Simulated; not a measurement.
**BaS (rocksalt): other levels of theory at one geometry**

Aim: keep the cell of BaS (rocksalt) fixed and change the level of theory, to see how the gap and the pressure move.

Method: DFT at several levels, plane waves, PAW.

1 further run of the same task is left out (it didn't finish).

## (1) The starting structure

It takes space group Fm-3m (No. 225, cubic). Conventional cell: a = 6.428 Å, b = 6.428 Å, c = 6.428 Å, α = 90.00°, β = 90.00°, γ = 90.00°. Ba (site symmetry m-3m) is surrounded by 6 S at 3.21 Å. S (site symmetry m-3m) is surrounded by 6 Ba at 3.21 Å.

Coordinates:

```cif
data_structure
_symmetry_space_group_name_H-M 'P 1'
_symmetry_Int_Tables_number 1
_cell_length_a 4.5456
_cell_length_b 4.5456
_cell_length_c 4.5456
_cell_angle_alpha 60.000
_cell_angle_beta 60.000
_cell_angle_gamma 60.000
_cell_volume 66.41
loop_
_atom_site_label
_atom_site_type_symbol
_atom_site_fract_x
_atom_site_fract_y
_atom_site_fract_z
_atom_site_occupancy
Ba1 Ba 0.50000 0.50000 0.50000 1
S1 S 0.00000 0.00000 0.00000 1
```

An earlier run at PBE left this cell at 33.206 Å³/atom and 0.00 GPa (10×10×10 mesh), mesh gap 2.23 eV.

Levels to run: PBE+SOC; r²SCAN; PBEsol; LDA; HSE06. Hardware: 4 threads of Arm Neoverse N1, shared host.

## (2) PBE+SOC

File input.yaml:

```yaml
crystal:
  lattice:
    - [0.0, 3.2142043034, 3.2142043034]
    - [3.2142043034, 0.0, 3.2142043034]
    - [3.2142043034, 3.2142043034, 0.0]
  atoms:
    - { symbol: Ba, position: [0.5, 0.5, 0.5] }
    - { symbol: S, position: [0.0, 0.0, 0.0] }
basis:
  ecutwfc: 420
  ecutrho_ratio: 4
kpoints:
  mp_grid: { grid: [10, 10, 10] }
hamiltonian:
  xc: pbe
scf:
  occupations: { method: gaussian, width: 0.05 }
output:
  forces: true
  stress: true
  eigenvalues: true
  populations: true
  dos: { projected: true, de: 0.02 }
  write_density: true
  write_potential: true
  elf: true
  volumetric_format: npy
magnetization:
  noncollinear: true
  spin_orbit: true
```

Run with:

```bash
> dft run input.yaml --threads 4 --pin off --max-ram 7168MiB --backend cpu --events-out ev --progress --plain --runs-dir out
```

What it wrote (excerpt; [...] marks lines left out):

```text
Warning: RAYON_NUM_THREADS=4 ignored (pool sized by the plan → 4); use --threads N
[...]
Pseudopotentials: kind: paw_fr
Pseudopotential: Ba, paw_fr, valence charge 10, recommended cutoff 420 eV (normal), Ba.paw#standard-fr
Pseudopotential: S, paw_fr, valence charge 6, recommended cutoff 420 eV (normal), S.paw#standard-fr
Functional definition: PBE
[...]
non-collinear run that drives no moment, with spin-orbit: no starting moment large enough to seed its density (crystal.atoms[].spin), no starting occupations that ask for one, no magnetisation constraint and no magnetic field, so the semilocal B_xc is pinned to zero
Crystal: 2 atoms, lattice volume = 66.413 Å³
Basis set: ecut = 420 eV, 1291 PW (Γ), exchange–correlation on 64×64×64 points (8 copies of the dense FFT grid, shifted against one another)
Bands: 24, of which v1, the nominal top of the filled ones, is band 16 counted from 1 (15 counted from 0)
Symmetry: 48 space group operations + 48 with time reversal
Magnetic group: BNS 225.117 (UNI 1619), of the structure as read, at distance tolerance 4.0e-5 Å
k-points: 47 of 1000
Projection manifold: j_resolved (fully-relativistic pseudo-atomic orbitals)
[...]
SCF iter   1: F=—  HF=-6860.722119 eV  |F-HF|=—  |Δ(HF+E_count)|=         —  Δρ=2.15e-2  dr2=4.97e-1  dr2_m=0.00e0 (ungated)  ethr=3.10e-3  |M|=0.00e0 ∫|m|=0.00e0 μB  |m|>n=0.0e0 m-floor=0.0e0 τ_xc=0.0e0  β_m=0.30  ⟨swp⟩=11.0  Hψ=3855  notcnv=0  defer=2
[...]
SCF iter   7: F=-6860.631230 eV  HF=-6860.631230 eV  |F-HF|=1.76e-10  |Δ(HF+E_count)|=   4.45e-7  Δρ=1.43e-6  dr2=2.71e-9  dr2_m=0.00e0 (ungated)  ethr=6.25e-10  |M|=0.00e0 ∫|m|=0.00e0 μB  |m|>n=0.0e0 m-floor=0.0e0 τ_xc=0.0e0  ⟨swp⟩=15.3  Hψ=5015  notcnv=0
[...]
SCF converged after 7 iterations
Magnetization: |M| = 0.0000 μB,  M = (+0.0000, +0.0000, +0.0000) μB
Absolute magnetization: 0.0000 μB (∫|m|)
  site 0: m = (+0.0000, +0.0000, +0.0000) μB, |m| = 0.0000 μB  (R = 1.33 Å)
  site 1: m = (+0.0000, +0.0000, +0.0000) μB, |m| = 0.0000 μB  (R = 1.33 Å)
Free energy (F): -6860.631230 eV
[...]
E sigma→0 (E₀):  -6860.631230 eV
Fermi energy:    6.750339 eV
[...]
--- Forces (eV/Å), atoms counted from 1 ---
  atom   1  Ba     0.00000000    -0.00000000    -0.00000000
  atom   2  S     -0.00000000     0.00000000     0.00000000
[...]
--- Stress (GPa, compression-positive) ---
       -0.009595       0.000000       0.000000
        0.000000      -0.009595       0.000000
        0.000000      -0.000000      -0.009595
  P = ⅓ Tr σ = -0.0096 GPa (-0.096 kbar)
--- Band table (eV; the first three rows and the last of 47) ---
  k-point 0: bands = ["-20.3603", "-20.3603", "-6.8804", "-6.8804", "-4.8249", "-4.8249", "-4.8249", "-4.8249", "-4.6531", "-4.6531", "5.5197", "5.5197", "5.6557", "5.6557", "5.6557", "5.6557", "9.2050", "9.2050", "9.5491", "9.5491", "9.5491", "9.5491", "9.6159", "9.6159"]
[...]
--- Löwdin populations: 2 sites ---
  site symbol       q [e]
     0     Ba      8.4002
     1      S      7.3167
  spilling = 0.017693 (of n_electrons = 16.000000)
```

Run time: 10 s. Hardware: 4 threads of Arm Neoverse N1, shared host; peak memory 0.57 GiB.

Result: volume 33.206 Å³/atom, pressure -0.01 GPa, gap on the mesh 2.19 eV.

The density of states, summed over windows 1 eV wide (valence-band top at zero):

```csv
from,to,total,S 3p
-7,-6,0.00,0.00
-6,-5,0.00,0.00
-5,-4,0.00,0.00
-4,-3,0.00,0.00
-3,-2,0.00,0.00
-2,-1,1.81,1.47
-1,0,4.19,3.86
0,1,0.00,0.00
1,2,0.00,0.00
2,3,0.30,0.01
```

The projection uses the shells of the potentials' files: it has no valence p orbitals on Ba, nor d on Ba, so such weight is missing from the shares.

The maps below are laid out on this run's own conventional cell (a, b, c = 6.428, 6.428, 6.428 Å).

Density in a lattice plane of the grid's cell (edges 6.43 and 6.43 Å, at 0.000 of the third edge), which holds Ba and S.

Ten even steps from ' ' (-0.04 e/Å³) to '@' (1.35 e/Å³):
```
++####++--......==%%@@##++##@@%%==......--++####
%%##**--::..  ..::++%%@@@@@@%%++::..  ..::--**##
====--::..      ..::==++**++==::..      ..::--==
::......          ....::::::....          ......
......              ..........              ....
::::....          ......::......          ....::
**++==::..      ..::--======--::..      ..::==++
@@@@%%++::..  ..::--**##%%##**--::..  ..::++%%@@
++##@@%%==......--++####++####++--......==%%@@##
..==@@@@==::....--**##==  ==##**--....::==@@@@==
++##@@%%==......--++####++####++--......==%%@@##
@@@@%%++::..  ..::--**##%%##**--::..  ..::++%%@@
**++==::..      ..::--======--::..      ..::==++
::::....          ......::......          ....::
......              ..........              ....
::......          ....::::::....          ......
====--::..      ..::==++**++==::..      ..::--==
%%##**--::..  ..::++%%@@@@@@%%++::..  ..::--**##
++####++--......==%%@@##++##@@%%==......--++####
  ==##**--....::==@@@@==..==@@@@==::....--**##==
```
Columns run along the first of these edges and rows up along the second, over one cell in 24 and 20 even steps from the bottom left corner. Atoms in the plane (fractional): Ba at (0.00, 0.50), Ba at (0.50, 0.00), S at (0.00, 0.00), S at (0.50, 0.50).

ELF in the same plane.

Ten even steps from '0' (0.02) to '9' (0.87):
```
258995128983138982159985
999984016999899961048999
999873002689998620037899
666531000134443100013566
111000000011111000000011
443100013566666531000134
998620037899999873002689
899961048999999984016999
138982159985258995128983
006983159971017995138960
138982159985258995128983
899961048999999984016999
998620037899999873002689
443100013566666531000134
111000000011111000000011
666531000134443100013566
999873002689998620037899
999984016999899961048999
258995128983138982159985
017995138960006983159971
```
Columns run along the first of these edges and rows up along the second, over one cell in 24 and 20 even steps from the bottom left corner. Atoms in the plane (fractional): Ba at (0.00, 0.50), Ba at (0.50, 0.00), S at (0.00, 0.00), S at (0.50, 0.50).

Both are smooth fields of the valence electrons: close to the nuclei they are not physical.

Outside the cores ELF peaks at 0.87 in the shell around S, 0.9 Å from S.

## (3) r²SCAN

Changes to input.yaml since step 2:

```diff
@@ -9,3 +9,3 @@
 basis:
-  ecutwfc: 420
+  ecutwfc: 500
   ecutrho_ratio: 4
@@ -14,3 +14,3 @@
 hamiltonian:
-  xc: pbe
+  xc: r2scan
 scf:
@@ -22,3 +22,2 @@
   populations: true
-  dos: { projected: true, de: 0.02 }
   write_density: true
@@ -27,4 +26 @@
   volumetric_format: npy
-magnetization:
-  noncollinear: true
-  spin_orbit: true
```

Run with:

```bash
> dft run input.yaml --threads 4 --pin off --max-ram 7168MiB --backend cpu --events-out ev --progress --plain --runs-dir out
```

What it wrote:

```text
Warning: RAYON_NUM_THREADS=4 ignored (pool sized by the plan → 4); use --threads N
Engine: dft, aarch64-unknown-linux-gnu
Pseudopotentials: kind: paw
Pseudopotential: Ba, paw, valence charge 10, recommended cutoff 500 eV (meta_gga), Ba.paw
Pseudopotential: S, paw, valence charge 6, recommended cutoff 500 eV (meta_gga), S.paw
Functional definition: r2SCAN
  parameter k0 = 0.174
  parameter k1 = 0.065
  parameter a1 = 4.9479
  exchange = r2scan_x(k0 = k0, k1 = k1, a1 = a1)
  correlation = r2scan_c
Crystal: 2 atoms, lattice volume = 66.413 Å³
Basis set: ecut = 500 eV, 1687 PW (Γ), exchange–correlation on 144×144×144 points (64 copies of the dense FFT grid, shifted against one another)
Bands: 12, of which v1, the nominal top of the filled ones, is band 8 counted from 1 (7 counted from 0)
Symmetry: 48 space group operations
Space group: Fm-3m (ITA 225), of the structure as read, at distance tolerance 4.0e-5 Å
k-points: 47 of 1000
Non-local potential: Ba, projectors of the file, l = 0: 3, l = 1: 2, l = 2: 2, l = 3: 2
Non-local potential: S, projectors of the file, l = 0: 2, l = 1: 2, l = 2: 2
PAW form: soft (Blöchl's): semilocal exchange-correlation on the pseudo side does not see the compensation charge
PAW frozen core: Ba, regenerated for the run's functional (the file was generated under x = pbe(κ = 0.804, μ = 0.2195149727645171), c = pbe(β = 0.06672455060314922))
PAW frozen core: S, regenerated for the run's functional (the file was generated under x = pbe(κ = 0.804, μ = 0.2195149727645171), c = pbe(β = 0.06672455060314922))
PAW one-centre angular grid: Ba, 302 points (default); XC on 160 Gauss nodes
PAW one-centre angular grid: S, 302 points (default); XC on 160 Gauss nodes
Initial density: superposition of atomic densities (neutral atoms: chi_scale 0, normalization atom), corrected by the library's trained network
Initial wavefunctions: pseudopotential atomic-orbital guess
Functional: x = r2scan, c = r2scan; τ floored in thin density (d = 2e-4 eV/Å³)
SCF iter   1: F=—  HF=-6875.080676 eV  |F-HF|=—  |Δ(HF+E_count)|=         —  Δρ=3.88e-3  dr2=1.02e-2  dr2_τ=5.27e-3  ethr=1.77e-3  ⟨swp⟩=8.9  Hψ=4638  notcnv=0
preconditioner: auto → none  [insulator: Δε(μ)=2.625 eV  Ē_g=12.642 eV  σ=0.050 eV  W_gap=1.00  n_scr=14 (ndim 8)  ℏωp=17.0 eV  f_vac=0.000  D(μ)=0.00/eV (n_scr^D=0)  ε∞_Penn≈2.8]
SCF iter   2: F=—  HF=-6875.131330 eV  |F-HF|=—  |Δ(HF+E_count)|=   5.07e-2  Δρ=1.80e-3  dr2=1.24e-3  dr2_τ=1.68e-4  ethr=6.38e-5  ⟨swp⟩=2.9  Hψ=1596  notcnv=0
SCF iter   3: F=—  HF=-6875.131529 eV  |F-HF|=—  |Δ(HF+E_count)|=   1.99e-4  Δρ=6.16e-4  dr2=2.58e-4  dr2_τ=2.89e-5  ethr=7.76e-6  ⟨swp⟩=2.3  Hψ=968  notcnv=0
SCF iter   4: F=—  HF=-6875.131538 eV  |F-HF|=—  |Δ(HF+E_count)|=   9.42e-6  Δρ=2.09e-4  dr2=1.71e-5  dr2_τ=1.87e-6  ethr=1.61e-6  ⟨swp⟩=2.1  Hψ=747  notcnv=0
SCF iter   5: F=—  HF=-6875.131549 eV  |F-HF|=—  |Δ(HF+E_count)|=   1.08e-5  Δρ=4.05e-5  dr2=7.97e-7  dr2_τ=4.80e-8  ethr=1.07e-7  ⟨swp⟩=2.6  Hψ=948  notcnv=0
SCF iter   6: F=-6875.131550 eV  HF=-6875.131550 eV  |F-HF|=1.37e-8  |Δ(HF+E_count)|=   7.24e-7  Δρ=4.34e-6  dr2=1.92e-8  dr2_τ=1.02e-9  ethr=6.25e-10  ⟨swp⟩=10.9  Hψ=4771  notcnv=0
SCF 1 converged in 6 iterations: F = -6875.131550 eV  dr2 = 1.92e-8
SCF converged after 6 iterations
Free energy (F): -6875.131550 eV
Harris-Foulkes:  -6875.131550 eV  (|F-HF|=1.37e-8)
Internal energy: -6875.131550 eV  (E = F + TS)
E sigma→0 (E₀):  -6875.131550 eV
Fermi energy:    6.667243 eV
--- Per-component energies (eV) ---
  E_band       = -62.211362
  E_kinetic    = 275.928636
  E_local      = -407.906312  (includes V_loc(G=0)·N_el)
  E_nonlocal   = 83.687493
  E_hartree    = 129.216957
  E_xc         = -250.160766
  E_vxc        = -243.732056  (∫ρ·V_xc dr)
  E_paw        = -5861.031319  (= ΣΔE_a)
  E_vpaw       = -40.313119  (= ΣTr[D̂ρ^β])
  E_aug_tail   = 0.000000  (compensation charges beyond the density's cutoff)
  E_vtau       = 11.689159  (kinetic-family band-sum trace: ∫τ·v_τ [+ j·A + Jᵃ·Aᵃ] dr)
  E_ewald      = -844.826889
  E_core_change = -0.039351  (= ΣΔE_core)
  E_smearing   = -0.000000  (= −TS)
  E_closure    = 0.000000  (closes the sum)
  Σ components = -6875.131550   (vs F -6875.131550, Δ=0.00e0)
--- Forces (eV/Å), atoms counted from 1 ---
  atom   1  Ba     0.00000000    -0.00000000    -0.00000000
  atom   2  S     -0.00000000     0.00000000    -0.00000000
  max |Σ_I F_I| component: 2.30e-29 eV/Å
--- Stress (GPa, compression-positive) ---
       -0.070796       0.000000       0.000000
        0.000000      -0.070796       0.000000
       -0.000000       0.000000      -0.070796
  P = ⅓ Tr σ = -0.0708 GPa (-0.708 kbar)
--- Band table (eV; the first three rows and the last of 47) ---
  k-point 0: bands = ["-21.3658", "-6.0242", "-6.0242", "-6.0242", "-5.3246", "5.3769", "5.3769", "5.3769", "9.5900", "9.7655", "9.7655", "9.7655"]
  k-point 1: bands = ["-21.3617", "-6.2513", "-6.0274", "-6.0274", "-5.0887", "5.1332", "5.2561", "5.2561", "9.7363", "9.9098", "9.9098", "9.9679"]
  k-point 2: bands = ["-21.3509", "-6.6102", "-6.0358", "-6.0358", "-4.7062", "4.6060", "4.9761", "4.9761", "9.7991", "10.3241", "10.3241", "10.8337"]
  k-point 46: bands = ["-21.3095", "-6.5500", "-6.3871", "-6.3021", "-4.7239", "4.4298", "4.9115", "4.9972", "9.4040", "10.8018", "12.2323", "12.9342"]
--- Löwdin populations: 2 sites ---
  site symbol       q [e]
     0     Ba      8.3863
     1      S      7.3483
  spilling = 0.016583 (of n_electrons = 16.000000)
```

Run time: 4.7 s. Hardware: 4 threads of Arm Neoverse N1, shared host; peak memory 0.58 GiB.

Read off: volume 33.206 Å³/atom, pressure -0.07 GPa, mesh gap 2.58 eV.

The maps below are laid out on this run's own conventional cell (a, b, c = 6.428, 6.428, 6.428 Å).

Density in a lattice plane of the grid's cell (edges 6.43 and 6.43 Å, at 0.000 of the third edge), which holds Ba and S.

Ten even steps from ' ' (-0.05 e/Å³) to '@' (1.34 e/Å³):
```
++**##++--......==%%@@##++##@@%%==......--++##**
%%##**--::......::++%%@@@@@@%%++::......::--**##
====--::..      ..::==++**++==::..      ..::--==
::::....          ....::::::....          ....::
......              ..........              ....
::::....          ....::::::....          ....::
**++==::..      ..::--======--::..      ..::==++
@@@@%%++::......::--**##%%##**--::......::++%%@@
++##@@%%==......--++##**++**##++--......==%%@@##
..==@@@@==::....--**##==  ==##**--....::==@@@@==
++##@@%%==......--++##**++**##++--......==%%@@##
@@@@%%++::......::--**##%%##**--::......::++%%@@
**++==::..      ..::--======--::..      ..::==++
::::....          ....::::::....          ....::
......              ..........              ....
::::....          ....::::::....          ....::
====--::..      ..::==++**++==::..      ..::--==
%%##**--::......::++%%@@@@@@%%++::......::--**##
++**##++--......==%%@@##++##@@%%==......--++##**
  ==##**--....::==@@@@==..==@@@@==::....--**##==
```
Columns run along the first of these edges and rows up along the second, over one cell in 24 and 20 even steps from the bottom left corner. Atoms in the plane (fractional): Ba at (0.00, 0.50), Ba at (0.50, 0.00), S at (0.00, 0.00), S at (0.50, 0.50).

ELF in the same plane.

Values, 12 rows by 12 columns:
```
0.65 0.84 0.78 0.10 0.64 0.84 0.53 0.84 0.65 0.09 0.78 0.84
0.81 0.78 0.59 0.06 0.18 0.64 0.76 0.65 0.18 0.06 0.59 0.78
0.12 0.10 0.06 0.03 0.06 0.10 0.12 0.09 0.06 0.03 0.06 0.09
0.76 0.64 0.18 0.06 0.59 0.78 0.81 0.78 0.59 0.06 0.18 0.65
0.53 0.84 0.64 0.10 0.78 0.84 0.65 0.84 0.78 0.09 0.65 0.84
0.04 0.53 0.76 0.12 0.81 0.65 0.02 0.65 0.81 0.12 0.76 0.53
0.53 0.84 0.65 0.09 0.78 0.84 0.65 0.84 0.78 0.10 0.64 0.84
0.76 0.65 0.18 0.06 0.59 0.78 0.81 0.78 0.59 0.06 0.18 0.64
0.12 0.09 0.06 0.03 0.06 0.09 0.12 0.10 0.06 0.03 0.06 0.10
0.81 0.78 0.59 0.06 0.18 0.65 0.76 0.64 0.18 0.06 0.59 0.78
0.65 0.84 0.78 0.09 0.65 0.84 0.53 0.84 0.64 0.10 0.78 0.84
0.02 0.65 0.81 0.12 0.76 0.53 0.04 0.53 0.76 0.12 0.81 0.65
```
Columns run along the first of these edges and rows up along the second, over one cell in 12 and 12 even steps from the bottom left corner. Atoms in the plane (fractional): Ba at (0.00, 0.50), Ba at (0.50, 0.00), S at (0.00, 0.00), S at (0.50, 0.50).

Both are smooth fields of the valence electrons: close to the nuclei they are not physical.

Maxima of ELF outside the ion cores: 0.87 in the shell around S, 0.9 Å from S.

## (4) PBEsol

Changes to input.yaml since step 3:

```diff
@@ -9,3 +9,3 @@
 basis:
-  ecutwfc: 500
+  ecutwfc: 420
   ecutrho_ratio: 4
@@ -14,3 +14,3 @@
 hamiltonian:
-  xc: r2scan
+  xc: pbesol
 scf:
@@ -22,5 +22 @@
   populations: true
-  write_density: true
-  write_potential: true
-  elf: true
-  volumetric_format: npy
```

Run with:

```bash
> dft run input.yaml --threads 4 --pin off --max-ram 7168MiB --backend cpu --events-out ev --progress --plain --runs-dir out
```

What it wrote (excerpt; [...] marks lines left out):

```text
Warning: RAYON_NUM_THREADS=4 ignored (pool sized by the plan → 4); use --threads N
[...]
Pseudopotentials: kind: paw
Pseudopotential: Ba, paw, valence charge 10, recommended cutoff 420 eV (normal), Ba.paw
Pseudopotential: S, paw, valence charge 6, recommended cutoff 420 eV (normal), S.paw
Functional definition: PBEsol
[...]
Crystal: 2 atoms, lattice volume = 66.413 Å³
Basis set: ecut = 420 eV, 1291 PW (Γ), exchange–correlation on 64×64×64 points (8 copies of the dense FFT grid, shifted against one another)
Bands: 12, of which v1, the nominal top of the filled ones, is band 8 counted from 1 (7 counted from 0)
Symmetry: 48 space group operations
Space group: Fm-3m (ITA 225), of the structure as read, at distance tolerance 4.0e-5 Å
k-points: 47 of 1000
[...]
SCF iter   1: F=—  HF=-6751.788382 eV  |F-HF|=—  |Δ(HF+E_count)|=         —  Δρ=4.40e-3  dr2=2.87e-2  ethr=1.77e-3  ⟨swp⟩=9.1  Hψ=4605  notcnv=0
[...]
SCF iter   6: F=-6751.779808 eV  HF=-6751.779808 eV  |F-HF|=3.74e-8  |Δ(HF+E_count)|=   2.37e-7  Δρ=6.36e-6  dr2=5.25e-8  ethr=6.25e-10  ⟨swp⟩=4.4  Hψ=2908  notcnv=0
[...]
SCF converged after 6 iterations
Free energy (F): -6751.779808 eV
[...]
E sigma→0 (E₀):  -6751.779808 eV
Fermi energy:    6.552820 eV
[...]
--- Forces (eV/Å), atoms counted from 1 ---
  atom   1  Ba     0.00000000    -0.00000000    -0.00000000
  atom   2  S     -0.00000000    -0.00000000    -0.00000000
[...]
--- Stress (GPa, compression-positive) ---
       -1.906499       0.000000       0.000000
       -0.000000      -1.906499       0.000000
       -0.000000      -0.000000      -1.906499
  P = ⅓ Tr σ = -1.9065 GPa (-19.065 kbar)
--- Band table (eV; the first three rows and the last of 47) ---
  k-point 0: bands = ["-20.4763", "-5.5221", "-5.5221", "-5.5221", "-4.7583", "5.4976", "5.4976", "5.4976", "8.9017", "9.3744", "9.3744", "9.3744"]
[...]
--- Löwdin populations: 2 sites ---
  site symbol       q [e]
     0     Ba      8.4117
     1      S      7.2930
  spilling = 0.018459 (of n_electrons = 16.000000)
```

Wall time 2 s (4 threads of Arm Neoverse N1, shared host); peak memory 0.37 GiB.

Result: volume 33.206 Å³/atom, pressure -1.91 GPa, mesh gap 2.11 eV.

## (5) LDA

Changes to input.yaml since step 4:

```diff
@@ -14,3 +14,3 @@
 hamiltonian:
-  xc: pbesol
+  xc: lda
 scf:
```

Run with:

```bash
> dft run input.yaml --threads 4 --pin off --max-ram 7168MiB --backend cpu --events-out ev --progress --plain --runs-dir out
```

What it wrote (excerpt; [...] marks lines left out):

```text
Warning: RAYON_NUM_THREADS=4 ignored (pool sized by the plan → 4); use --threads N
[...]
Pseudopotentials: kind: paw
Pseudopotential: Ba, paw, valence charge 10, recommended cutoff 420 eV (normal), Ba.paw
Pseudopotential: S, paw, valence charge 6, recommended cutoff 420 eV (normal), S.paw
Functional definition: SPW92
[...]
Crystal: 2 atoms, lattice volume = 66.413 Å³
Basis set: ecut = 420 eV, 1291 PW (Γ)
Bands: 12, of which v1, the nominal top of the filled ones, is band 8 counted from 1 (7 counted from 0)
Symmetry: 48 space group operations
Space group: Fm-3m (ITA 225), of the structure as read, at distance tolerance 4.0e-5 Å
k-points: 47 of 1000
[...]
SCF iter   1: F=—  HF=-6653.418327 eV  |F-HF|=—  |Δ(HF+E_count)|=         —  Δρ=5.35e-3  dr2=3.28e-2  ethr=1.77e-3  ⟨swp⟩=9.2  Hψ=4644  notcnv=0
[...]
SCF iter   6: F=-6653.408268 eV  HF=-6653.408268 eV  |F-HF|=1.95e-8  |Δ(HF+E_count)|=   2.62e-8  Δρ=4.69e-6  dr2=2.76e-8  ethr=6.25e-10  ⟨swp⟩=6.6  Hψ=3256  notcnv=0
[...]
SCF converged after 6 iterations
Free energy (F): -6653.408268 eV
[...]
E sigma→0 (E₀):  -6653.408268 eV
Fermi energy:    6.372817 eV
[...]
--- Forces (eV/Å), atoms counted from 1 ---
  atom   1  Ba     0.00000000    -0.00000000     0.00000000
  atom   2  S     -0.00000000     0.00000000    -0.00000000
[...]
--- Stress (GPa, compression-positive) ---
       -3.192371      -0.000000       0.000000
        0.000000      -3.192371      -0.000000
       -0.000000       0.000000      -3.192371
  P = ⅓ Tr σ = -3.1924 GPa (-31.924 kbar)
--- Band table (eV; the first three rows and the last of 47) ---
  k-point 0: bands = ["-20.6777", "-5.6800", "-5.6800", "-5.6800", "-4.8836", "5.3550", "5.3550", "5.3550", "8.6428", "9.1561", "9.1561", "9.1561"]
[...]
--- Löwdin populations: 2 sites ---
  site symbol       q [e]
     0     Ba      8.4169
     1      S      7.2827
  spilling = 0.018770 (of n_electrons = 16.000000)
```

Wall time 1.8 s (4 threads of Arm Neoverse N1, shared host); peak memory 0.36 GiB.

In short: volume 33.206 Å³/atom, pressure -3.19 GPa, mesh gap 2.04 eV.

(Continued in part 2 of 2.)
